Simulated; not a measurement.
NiS₂, PdS₂, PtS₂: one prototype (2H monolayer), with Ni, Pd, Pt on the same site. Each was relaxed with r2SCAN, and the gaps are read on those cells (d direct, i indirect). All cells are spin-unpolarised, without nuclear motion, and some may be hypothetical.

| compound | a (Å) | gap, PBE (eV) | gap, r2SCAN (eV) |
| --- | --- | --- | --- |
| NiS₂ | 3.505 | none (overlap 0.14) | none (overlap 0.10) |
| PtS₂ | 3.440 | none (overlap 0.69) | none (overlap 0.65) |

(1) Fill in the row for PdS₂.

## Answers

(1)
```
compound  a (Å)  gap, PBE (eV)  gap, r2SCAN (eV)
    PdS2  3.885              0                 0
```
Around Pd lie 6 S at 2.47 Å; around S lie 1 S at 2.07 Å and 3 Pd at 2.47 Å.

Spin-orbit coupling is left out, which matters wherever the heavy atoms make up the band edges.

Where bands overlap the cell is a metal at that level, and these k meshes limit energies, forces and stress.

Run times: 8 of the runs behind this (inputs of 3 atoms) needed 7.6 to 28 s of wall time each (median 15 s), on 2 threads of AMD EPYC 7R13 (Zen 3), plus one NVIDIA H100 GPU for 4 of the runs. The hosts were shared, so the times are rough. The program was a development build.
